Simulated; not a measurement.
## Photoemission of Si(111) with SiH2F on 25 % of the top atoms and H on the rest

Aim: core-level components, unfolded bands and work function of Si(111) with SiH2F on 25 % of the top atoms and H on the rest.

Program: an electronic-structure code. Level of theory: DFT, PBE, plane-wave PAW, scalar-relativistic; PAW set soft_1. Results are calculated unless marked as measured.

## (1) Set-up

The cell holds 35 atoms: 1 F, 9 H and 25 Si. Cell: a = 7.679 Å, b = 7.679 Å, c = 25.218 Å, α = 90.0°, β = 90.0°, γ = 60.0°. It derives from Si. How the cell was made: terminated face; group: SiH2F; share of top atoms: 0.25; rest: H; oxygen in back bonds: 0; lower face: H. Regions: ad, 7 atoms (1 Si, 1 F and 5 H); L1, 4 atoms (4 Si); L2, 4 atoms (4 Si); L3, 4 atoms (4 Si); mid, 4 atoms (4 Si); rest, 12 atoms (8 Si and 4 H). Vacuum lies along c.

## (2) Relaxation

Levels and vacuum steps follow bond lengths, so the atoms are relaxed first. 12 atoms are held to stand for the bulk. A dipole correction cancels the field between unlike faces.

input.yaml

```yaml
crystal:
  lattice:
    - [7.6791796437, 0.0, 0.0]
    - [3.8395898218, 6.6503646517, 0.0]
    - [0.0, 0.0, 25.2181769138]
  atoms:
    - { symbol: F, position: [4.4819e-05, 0.196456907, 0.722422441] }
    - { symbol: H, position: [0.817008284, 4.0703e-05, 0.720965555] }
    - { symbol: H, position: [0.18295153, 0.817008802, 0.720965555] }
    - { symbol: Si, position: [0.0, 0.0, 0.701231377] }
    - { symbol: H, position: [0.5, 0.0, 0.669508227] }
    - { symbol: H, position: [0.0, 0.5, 0.669508227] }
    - { symbol: H, position: [0.5, 0.5, 0.669508227] }
    - { symbol: Si, position: [0.0, 0.0, 0.615182333] }
    - { symbol: Si, position: [0.5, 0.0, 0.615182333] }
    - { symbol: Si, position: [0.0, 0.5, 0.615182333] }
    - { symbol: Si, position: [0.5, 0.5, 0.615182333] }
    - { symbol: Si, position: [0.833333333, 0.333333333, 0.584103441] }
    - { symbol: Si, position: [0.333333333, 0.333333333, 0.584103441] }
    - { symbol: Si, position: [0.833333333, 0.833333333, 0.584103441] }
    - { symbol: Si, position: [0.333333333, 0.833333333, 0.584103441] }
    - { symbol: Si, position: [0.833333333, 0.333333333, 0.490866766] }
    - { symbol: Si, position: [0.333333333, 0.333333333, 0.490866766] }
    - { symbol: Si, position: [0.833333333, 0.833333333, 0.490866766] }
    - { symbol: Si, position: [0.333333333, 0.833333333, 0.490866766] }
    - { symbol: Si, position: [0.166666667, 0.166666667, 0.459787874] }
    - { symbol: Si, position: [0.666666667, 0.166666667, 0.459787874] }
    - { symbol: Si, position: [0.166666667, 0.666666667, 0.459787874] }
    - { symbol: Si, position: [0.666666667, 0.666666667, 0.459787874] }
    - { symbol: Si, position: [0.166666667, 0.166666667, 0.366551199] }
    - { symbol: Si, position: [0.666666667, 0.166666667, 0.366551199] }
    - { symbol: Si, position: [0.166666667, 0.666666667, 0.366551199] }
    - { symbol: Si, position: [0.666666667, 0.666666667, 0.366551199] }
    - { symbol: Si, position: [0.0, 0.0, 0.335472307] }
    - { symbol: Si, position: [0.5, 0.0, 0.335472307] }
    - { symbol: Si, position: [0.0, 0.5, 0.335472307] }
    - { symbol: Si, position: [0.5, 0.5, 0.335472307] }
    - { symbol: H, position: [0.0, 0.0, 0.277577559] }
    - { symbol: H, position: [0.5, 0.0, 0.277577559] }
    - { symbol: H, position: [0.0, 0.5, 0.277577559] }
    - { symbol: H, position: [0.5, 0.5, 0.277577559] }
kpoints:
  mp_grid: { grid: [3, 3, 1] }
scf:
  occupations: { method: fermi_dirac, width: 0.02 }
  n_extra_bands: 25
hamiltonian:
  xc: pbe
  pseudopotentials: { kind: paw, paw: { folder: soft_1 } }
output:
  forces: true
  write_potential: true
  volumetric_format: []
efield:
  axis: 3
  dipole_correction: true
relax:
  f_tol: 0.03
  max_steps: 70
  constraints: [{ sites: [23, 24, 25, 26, 27, 28, 29, 30, 31, 32, 33, 34] }]
```

Started as:

```
dft run input.yaml --threads 8 --pin off --max-ram 22528MiB --backend cpu --events-out ev --progress --plain --runs-dir out
```

Numbers of over 12 decimals in the logs are rounded to 6 here.

Log:

```text
scf.n_extra_bands = 25 over 58 filled bands (N_el = 116.0): the run solves 83 bands
Engine: dft, aarch64-unknown-linux-gnu
Pseudopotentials: kind: paw
Pseudopotential: F, paw, valence charge 7, recommended cutoff 420 eV (normal), soft_1/F.paw
Pseudopotential: H, paw, valence charge 1, recommended cutoff 420 eV (normal), soft_1/H.paw
Pseudopotential: Si, paw, valence charge 4, recommended cutoff 420 eV (normal), soft_1/Si.paw
Functional definition: PBE
  parameter kappa = 0.804
  parameter beta = 0.066725
  exchange = pbe_x(kappa = kappa, mu = beta*pi^2/3)
  correlation = pbe_c(beta = beta)
Crystal: 35 atoms, lattice volume = 1287.876 Å³
Basis set: ecut = 420 eV, 25063 PW (Γ), exchange–correlation on 108×108×360 points (8 copies of the dense FFT grid, shifted against one another)
Bands: 83, of which v1, the nominal top of the filled ones, is band 58 counted from 1 (57 counted from 0)
Symmetry: 1 space group operations
Space group: P1 (ITA 1), of the structure as read, at distance tolerance 1.1e-4 Å
k-points: 5 of 9 (time reversal used)
Non-local potential: F, projectors of the file, l = 0: 2, l = 1: 2, l = 2: 1
Non-local potential: H, projectors of the file, l = 0: 2, l = 1: 1
Non-local potential: Si, projectors of the file, l = 0: 2, l = 1: 2, l = 2: 1
PAW form: soft (Blöchl's): semilocal exchange-correlation on the pseudo side does not see the compensation charge
PAW one-centre angular grid: F, 110 points (default); XC on 64 Gauss nodes
PAW one-centre angular grid: H, 110 points (default); XC on 64 Gauss nodes
PAW one-centre angular grid: Si, 110 points (default); XC on 64 Gauss nodes
Initial density: superposition of atomic densities (neutral atoms: chi_scale 0, normalization atom)
Initial wavefunctions: pseudopotential atomic-orbital guess
Functional: x = pbe(κ = 0.804, μ = 0.219515), c = pbe(β = 0.066725)
SCF iter   1: F=—  HF=-16851.726624 eV  |F-HF|=—  |Δ(HF+E_count)|=         —  Δρ=4.30e-2  dr2=2.05e1  ethr=3.10e-3  p=0.000 e·Å  D=9.79e-7 V/Å  ΔV_dip=-0.00 eV  dr2_dipole=6.07e-3  V_vac-E_F(+/−)=6.34/6.34 eV  ⟨swp⟩=9.2  Hψ=2672  notcnv=0  defer=25
efield: sawtooth ramp at fractional position 0.9500 (placed from the atoms, in the widest stretch of the axis that holds none; the zero of the levels goes with the place), width 0.1000; the density the first Hamiltonian is built on has a dipole p = 0.000 e·Å; the dipole correction subtracts the counter field D = 9.79e-7 V/Å, which shifts the + side's vacuum level by -0.00 eV against the − side's; the planar-averaged density in the ramp window peaks in size at 1.5e-6 e/Å³
preconditioner: auto → Resta (q_TF=auto, 1.827 Å⁻¹)  ε∞=2.7  [insulator: Δε(μ)=1.433 eV  Ē_g=8.413 eV  σ=0.020 eV  W_gap=1.00  n_scr=134 (ndim 8)  ℏωp=11.0 eV  f_vac=0.473  D(μ)=0.00/eV (n_scr^D=0)  ε∞_Penn≈2.7  vacuum switching on, ρ_ref=5.1e-3 e/Å³]
SCF iter   2: F=—  HF=-16847.039992 eV  |F-HF|=—  |Δ(HF+E_count)|=    4.69e0  Δρ=2.08e-2  dr2=5.15e0  ethr=3.10e-3  p=-0.060 e·Å  D=-8.44e-3 V/Å  ΔV_dip=0.21 eV  dr2_dipole=1.30e-3  V_vac-E_F(+/−)=5.83/5.62 eV  ⟨swp⟩=3.0  Hψ=821  notcnv=0  defer=97
SCF iter   3: F=—  HF=-16845.938083 eV  |F-HF|=—  |Δ(HF+E_count)|=    1.10e0  Δρ=1.12e-2  dr2=1.18e0  ethr=3.10e-3  p=0.009 e·Å  D=1.32e-3 V/Å  ΔV_dip=-0.03 eV  dr2_dipole=2.22e-2  V_vac-E_F(+/−)=4.38/4.41 eV  ⟨swp⟩=3.0  Hψ=722  notcnv=0  defer=97
SCF iter   4: F=—  HF=-16845.646614 eV  |F-HF|=—  |Δ(HF+E_count)|=   2.91e-1  Δρ=1.55e-3  dr2=3.58e-2  ethr=1.02e-3  p=-0.080 e·Å  D=-1.12e-2 V/Å  ΔV_dip=0.28 eV  dr2_dipole=4.30e-3  V_vac-E_F(+/−)=4.56/4.27 eV  ⟨swp⟩=3.4  Hψ=850  notcnv=0  defer=85
SCF iter   5: F=—  HF=-16845.668952 eV  |F-HF|=—  |Δ(HF+E_count)|=   2.23e-2  Δρ=7.84e-4  dr2=5.32e-2  ethr=3.09e-5  p=0.006 e·Å  D=8.92e-4 V/Å  ΔV_dip=-0.02 eV  dr2_dipole=2.40e-2  V_vac-E_F(+/−)=4.29/4.32 eV  ⟨swp⟩=4.4  Hψ=812  notcnv=0  defer=81
SCF iter   6: F=—  HF=-16845.662746 eV  |F-HF|=—  |Δ(HF+E_count)|=   6.21e-3  Δρ=1.80e-4  dr2=6.82e-4  ethr=3.09e-5  p=-0.056 e·Å  D=-7.89e-3 V/Å  ΔV_dip=0.20 eV  dr2_dipole=2.66e-5  V_vac-E_F(+/−)=4.38/4.18 eV  ⟨swp⟩=4.8  Hψ=579  notcnv=0  defer=81
SCF iter   7: F=—  HF=-16845.662758 eV  |F-HF|=—  |Δ(HF+E_count)|=   1.18e-5  Δρ=7.93e-5  dr2=1.43e-4  ethr=5.88e-7  p=-0.053 e·Å  D=-7.47e-3 V/Å  ΔV_dip=0.19 eV  dr2_dipole=1.62e-7  V_vac-E_F(+/−)=4.36/4.17 eV  ⟨swp⟩=2.0  Hψ=705  notcnv=0  defer=81
SCF iter   8: F=—  HF=-16845.662764 eV  |F-HF|=—  |Δ(HF+E_count)|=   6.20e-6  Δρ=3.21e-5  dr2=5.53e-5  ethr=1.23e-7  p=-0.054 e·Å  D=-7.53e-3 V/Å  ΔV_dip=0.19 eV  dr2_dipole=3.76e-7  V_vac-E_F(+/−)=4.36/4.17 eV  ⟨swp⟩=2.0  Hψ=624  notcnv=0  defer=81
SCF iter   9: F=-16845.662757 eV  HF=-16845.662758 eV  |F-HF|=4.99e-7  |Δ(HF+E_count)|=   6.61e-6  Δρ=8.47e-6  dr2=1.63e-6  ethr=1.94e-8  p=-0.053 e·Å  D=-7.51e-3 V/Å  ΔV_dip=0.19 eV  dr2_dipole=2.99e-9  V_vac-E_F(+/−)=4.36/4.17 eV  ⟨swp⟩=13.0  Hψ=3961  notcnv=0
SCF 1 converged in 9 iterations: F = -16845.662757 eV  dr2 = 1.63e-6
  greatest PAW one-centre occupation: 0.931 electrons in one spin orbital (limit 2), on the F atom at site 0 (counted from 0), in its partial waves of l = 0
relax step   1: F+E_penalty+E_count = -16845.66275715 eV  Δ(F+E_penalty+E_count) = +0.000e0 eV  max|allowed force component| = 2.885e0 eV/Å  Δτ_max = 0.0000 Å  (9 SCF iters, dr2 threshold 2.25e-5 eV, accepted)
Initial density: handed on by an earlier stage of this run
Initial wavefunctions: those handed on with the density
iter 1 solved again at ethr=2.78e-4 eV; its pass at ethr=3.10e-3 eV (dr2=3.22e-1 eV) is discarded
SCF iter   1: F=—  HF=-16846.385638 eV  |F-HF|=—  |Δ(HF+E_count)|=         —  Δρ=6.13e-3  dr2=3.39e-1  ethr=2.78e-4  p=-0.053 e·Å  D=-7.51e-3 V/Å  ΔV_dip=0.19 eV  dr2_dipole=7.12e-4  V_vac-E_F(+/−)=4.34/4.15 eV  ⟨swp⟩=2.2  Hψ=1736  notcnv=0  defer=80
efield: sawtooth ramp at fractional position 0.9500 (handed on by an earlier solve), width 0.1000; the density the first Hamiltonian is built on has a dipole p = -0.053 e·Å; the dipole correction subtracts the counter field D = -7.51e-3 V/Å, which shifts the + side's vacuum level by +0.19 eV against the − side's; the planar-averaged density in the ramp window peaks in size at 2.4e-6 e/Å³
preconditioner: auto → Resta (q_TF=auto, 1.827 Å⁻¹)  ε∞=2.9  [insulator: Δε(μ)=1.104 eV  Ē_g=8.068 eV  σ=0.020 eV  W_gap=1.00  n_scr=134 (ndim 8)  ℏωp=11.0 eV  f_vac=0.497  D(μ)=0.00/eV (n_scr^D=0)  ε∞_Penn≈2.9  vacuum switching on, ρ_ref=4.7e-3 e/Å³]
[...]
SCF iter   2: F=—  HF=-16846.454207 eV  |F-HF|=—  |Δ(HF+E_count)|=   1.24e-4  Δρ=4.54e-6  dr2=2.97e-7  ethr=1.32e-9  p=-0.103 e·Å  D=-1.45e-2 V/Å  ΔV_dip=0.37 eV  dr2_dipole=8.86e-8  V_vac-E_F(+/−)=4.49/4.13 eV  ⟨swp⟩=2.0  Hψ=613  notcnv=0  defer=92
SCF iter   3: F=-16846.454207 eV  HF=-16846.454207 eV  |F-HF|=1.09e-9  |Δ(HF+E_count)|=   6.10e-9  Δρ=2.14e-6  dr2=8.15e-8  ethr=8.62e-11  p=-0.103 e·Å  D=-1.45e-2 V/Å  ΔV_dip=0.37 eV  dr2_dipole=8.95e-9  V_vac-E_F(+/−)=4.49/4.13 eV  ⟨swp⟩=11.0  Hψ=2992  notcnv=0
SCF 15 converged in 3 iterations: F = -16846.454207 eV  dr2 = 8.15e-8
relax step  15: F+E_penalty+E_count = -16846.45420681 eV  Δ(F+E_penalty+E_count) = -7.722e-7 eV  max|allowed force component| = 1.856e-2 eV/Å  Δτ_max = 0.0000 Å  (3 SCF iters, accepted)
NSCF: frozen V_eff on 5 k-points
the band table was solved once a step of the walk had ended and its energy, with any forces and stress, was formed, with the checks that follow a solve (3140 applications of the Hamiltonian). They found nothing against the state; the energy, forces and stress were not computed again (output.eigenvalues in the input reference)
WARN: The output density's exchange-correlation potential varies sharply where the density is thin. Do not read a vacuum level from v_tot or v_xc, or from such a field of the output density. On a cell that repeats whose density bears no net charge and no dipole along the vacuum's axis use v_es (v_loc + v_h of the components); under efield.dipole_correction with no amplitude use v_es + v_field, which holds any externa [...]
SCF converged after 3 iterations
Free energy (F): -16846.454207 eV
Harris-Foulkes:  -16846.454207 eV  (|F-HF|=1.09e-9)
Internal energy: -16846.454207 eV  (E = F + TS)
E sigma→0 (E₀):  -16846.454207 eV
Fermi energy:    0.145285 eV
Dipole field:    D = -0.014525 V/Å  (p = -0.103379 e·Å, saw-weighted, corrected)
Work function:   Φ+ = 4.4949 eV   Φ− = 4.1285 eV
Levels:          The Fermi level and band energies are counted from a zero that moves with the ramp; work functions are not
--- Per-component energies (eV) ---
  E_band       = -664.905627
  E_kinetic    = 1333.529182
  E_local      = -30937.480368  (includes V_loc(G=0)·N_el)
  E_nonlocal   = 662.508229
  E_hartree    = 14893.547880
  E_xc         = -1564.385013
  E_vxc        = -1389.785324  (∫ρ·V_xc dr)
  E_paw        = -13001.042389  (= ΣΔE_a)
  E_vpaw       = -120.857027  (= ΣTr[D̂ρ^β])
  E_aug_tail   = -0.007262  (compensation charges beyond the density's cutoff)
  E_efield     = 0.000751  (sawtooth field / dipole correction)
  E_vefield    = 0.102953  (∫n·V_field dr)
  E_ewald      = 11766.874784
  E_smearing   = -0.000000  (= −TS)
  E_closure    = -0.000000  (closes the sum)
  Σ components = -16846.454207   (vs F -16846.454207, Δ=0.00e0)
--- Forces (eV/Å), atoms counted from 1 ---
  atom   1  F     -0.01265611    -0.00733313    -0.00141117
  atom   2  H      0.00852473    -0.00111919    -0.00165442
  atom   3  H      0.00028580     0.01855805    -0.00594265
  atom   4  Si     0.01027458    -0.00485353     0.01536643
  atom   5  H      0.00182756    -0.00011223    -0.00112158
  atom   6  H      0.00127718    -0.00037661    -0.00238334
  atom   7  H     -0.00326966     0.00084833    -0.00189400
  atom   8  Si    -0.00713150    -0.00479629    -0.00417381
  atom   9  Si    -0.00101948    -0.00204530     0.00077668
  atom  10  Si    -0.00139878     0.00314361     0.00168389
  atom  11  Si     0.00416210    -0.00159941     0.00169986
  atom  12  Si    -0.00029467     0.00147493    -0.00410479
  atom  13  Si     0.00045917     0.00074381     0.00317493
  atom  14  Si    -0.00186534    -0.00173063     0.00039831
  atom  15  Si     0.00235141    -0.00050921     0.00033837
  atom  16  Si     0.00012073    -0.00075066     0.00101781
  atom  17  Si     0.00019755     0.00021967     0.00021521
  atom  18  Si     0.00060659     0.00074815    -0.00013056
  atom  19  Si    -0.00090098    -0.00052173    -0.00010659
  atom  20  Si    -0.00054449     0.00059170    -0.00052831
  atom  21  Si     0.00061825    -0.00029390    -0.00008076
  atom  22  Si     0.00032991     0.00076515    -0.00006523
  atom  23  Si    -0.00016840    -0.00047821    -0.00234081
  atom  24  Si    -0.00051391     0.00012672    -0.07362754
  atom  25  Si    -0.00138294     0.00279689    -0.07669631
  atom  26  Si     0.00089861    -0.00244557    -0.07750920
  atom  27  Si    -0.00079614    -0.00091233    -0.06584800
  atom  28  Si     0.00033898     0.00010360     0.84934416
  atom  29  Si     0.00039160     0.00187560     0.84865685
  atom  30  Si     0.00185963    -0.00052047     0.84811468
  atom  31  Si    -0.00211643    -0.00135293     0.84626650
  atom  32  H     -0.00039641    -0.00016896    -0.77388390
  atom  33  H     -0.00024041    -0.00031596    -0.77434083
  atom  34  H     -0.00042063    -0.00009863    -0.77439312
  atom  35  H      0.00046455     0.00039724    -0.77465816
  max |Σ_I F_I| component: 1.59e-4 eV/Å
--- Band table (eV; the first three rows and the last of 5) ---
  k-point 0: bands = [... 54 lower, -0.8661, -0.8634, -0.4189, -0.4173, 0.7130, 0.7147, 0.7246, 1.1536, ... 21 higher]
  k-point 1: bands = [... 54 lower, -1.5367, -1.4587, -1.3651, -0.8190, 0.8571, 1.4624, 1.4956, 1.5663, ... 21 higher]
  k-point 2: bands = [... 54 lower, -1.5366, -1.4588, -1.3652, -0.8190, 0.8573, 1.4609, 1.4953, 1.5665, ... 21 higher]
  k-point 4: bands = [... 54 lower, -2.3382, -1.5927, -1.5698, -1.4502, 1.9150, 2.0128, 2.0588, 2.1942, ... 21 higher]
--- Relaxed structure (15 steps of the walk, 14 accepted, 0 SCFs on fresh bases) ---
  F+E_penalty+E_count = -16846.45420681 eV   max|allowed force component| = 1.856e-2 eV/Å
  atoms:
    - { symbol: F, position: [0.104981, 0.110925, 0.734094] }
    - { symbol: H, position: [0.784396, 0.097450, 0.731289] }
    - { symbol: H, position: [0.105554, 0.783129, 0.731136] }
    - { symbol: Si, position: [-0.00523143, -0.00625708, 0.710477] }
    - { symbol: H, position: [0.500193, -0.000815852, 0.675779] }
    - { symbol: H, position: [-0.00103141, 0.500746, 0.675801] }
    - { symbol: H, position: [0.500228, 0.499883, 0.675788] }
    - { symbol: Si, position: [-0.000100674, -2.6455599501178185e-5, 0.617020] }
    - { symbol: Si, position: [0.499954, -0.000231966, 0.616189] }
    - { symbol: Si, position: [-0.000317188, 0.500046, 0.616209] }
    - { symbol: Si, position: [0.499654, 0.499864, 0.616156] }
    - { symbol: Si, position: [0.833151, 0.333143, 0.585607] }
    - { symbol: Si, position: [0.333027, 0.333123, 0.585623] }
    - { symbol: Si, position: [0.833275, 0.833333, 0.585421] }
    - { symbol: Si, position: [0.332999, 0.833310, 0.585561] }
    - { symbol: Si, position: [0.833367, 0.333197, 0.491899] }
    - { symbol: Si, position: [0.333255, 0.333293, 0.491931] }
    - { symbol: Si, position: [0.833411, 0.833465, 0.491776] }
    - { symbol: Si, position: [0.333191, 0.833364, 0.491873] }
    - { symbol: Si, position: [0.166651, 0.166660, 0.460175] }
    - { symbol: Si, position: [0.666510, 0.166806, 0.460157] }
    - { symbol: Si, position: [0.166753, 0.666533, 0.460153] }
    - { symbol: Si, position: [0.666657, 0.666648, 0.460230] }
    - { symbol: Si, position: [0.166666667, 0.166666667, 0.366551] }
    - { symbol: Si, position: [0.666667, 0.166666667, 0.366551] }
    - { symbol: Si, position: [0.166667, 0.666666667, 0.366551] }
    - { symbol: Si, position: [0.666667, 0.666666667, 0.366551] }
    - { symbol: Si, position: [0.0, 0.0, 0.335472307] }
    - { symbol: Si, position: [0.500000, 0.0, 0.335472307] }
    - { symbol: Si, position: [-2.7755575615628914e-17, 0.5, 0.335472307] }
    - { symbol: Si, position: [0.500000, 0.5, 0.335472307] }
    - { symbol: H, position: [0.0, 0.0, 0.277578] }
    - { symbol: H, position: [0.500000, 0.0, 0.277578] }
    - { symbol: H, position: [-2.7755575615628914e-17, 0.5, 0.277578] }
    - { symbol: H, position: [0.500000, 0.5, 0.277578] }
```

It took 1.7 min on 8 threads of Arm Neoverse V2, shared host; peak memory 2.7 GiB; 13 min of CPU time.

Step by step:

```
step  energy less that of the first step (eV)  largest force component (eV/Å)
   1                                   0.0000                          2.8853
   2                                  -0.6467                          1.0846
   3                                  -0.7581                          0.2808
   4                                  -0.7812                          0.0481
   5                                  -0.7843                          0.0307
   6                                  -0.7826                          0.2537
   7                                  -0.7867                          0.0651
   8                                  -0.7873                          0.1533
   9                                  -0.7889                          0.0792
  10                                  -0.7903                          0.0043
  11                                  -0.7903                          0.0042
  12                                  -0.7910                          0.0380
  13                                  -0.7913                          0.0464
  14                                  -0.7914                          0.0186
  15                                  -0.7915                          0.0186
```

Relaxation step 6 was tried and not accepted.

The atoms that moved most (Å):

```
atom      dx      dy     dz  length
  H3  -0.724  -0.225  0.256   0.801
  F1   0.477  -0.569  0.294   0.799
  H2   0.124   0.648  0.260   0.709
 Si4  -0.064  -0.042  0.233   0.245
  H6  -0.005   0.005  0.159   0.159
  H7   0.001  -0.001  0.158   0.158
  H5  -0.002  -0.005  0.158   0.158
 Si8  -0.001   0.000  0.046   0.046
```

Numbers from this step:

* free energy: -16846.4542 eV
* Fermi energy: 0.1453 eV
* symmetry operations: 1
* gap on the k-mesh: 1.130 eV
* ionisation potential, upper face: 5.057 eV
* upper vacuum level less the lowest empty level (Kohn–Sham affinity): 3.927 eV
* ionisation potential, lower face: 4.692 eV

The relaxation ends 23 meV an atom lower, with a largest force component of 0.019 eV/Å on the free atoms.

(Continued in part 2 of 4.)

[Logs are printed without paths, hosts, clocks, repeated set-up lines and the standing remarks that a program may print on its own settings, such as how far it seeks lower states.]

[Hosts, paths, dates, database ids (printed as entryN), source tags and the programs' standing remarks are cut or masked in the printed files.]

[Maps of the electrostatic potential energy from the program leave out the sawtooth potential of an applied field or a dipole correction, so their vacuum need not be flat; work functions include it.]
